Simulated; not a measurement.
The cell below belongs to a search over invented structures; it isn't taken from experiment.

Input and command of a plane-wave DFT calculation:

```yaml
crystal:
  lattice:
    - [4.2151715517, 0.0, 0.0]
    - [-2.1075857758, 3.6504456451, 0.0]
    - [0.0, 0.0, 13.5777485363]
  atoms:
    - { symbol: Mg, position: [0.0, 0.0, 0.5] }
    - { symbol: Mg, position: [0.0, 0.0, 0.7540000941] }
    - { symbol: Mg, position: [0.0, 0.0, 0.2459999059] }
    - { symbol: Zn, position: [0.0, 0.0, 0.0] }
    - { symbol: Te, position: [0.3333333333, 0.6666666667, 0.8815683517] }
    - { symbol: Te, position: [0.3333333333, 0.6666666667, 0.3731139767] }
    - { symbol: Te, position: [0.6666666667, 0.3333333333, 0.1184316483] }
    - { symbol: Te, position: [0.6666666667, 0.3333333333, 0.6268860233] }
basis:
  ecutwfc: 420
kpoints:
  mp_grid: { grid: [12, 12, 4] }
hamiltonian:
  xc: pbe
scf:
  occupations: { method: gaussian, width: 0.01 }
output:
  forces: true
  stress: true
  eigenvalues: true
relax:
  adjacent_minimum: "off"
  f_tol: 0.01
  max_steps: 80
  cell: { stress_tol: 0.05 }
```

```bash
dft run input.yaml --threads 1 --pin off --max-ram 2560MiB --backend cpu --events-out ev --progress --plain --runs-dir out
```

Processor: Arm Neoverse V2, 1 thread, on a host shared with other jobs.

Problem. Estimate time, memory and problem size.

Solution. About 3.1 min, peak memory 0.89 GiB. It solves 64 bands at 69 k points (after reduction by symmetry) with about 4023 plane waves (on the last cell), in 25 SCF iterations over 4 ionic steps.
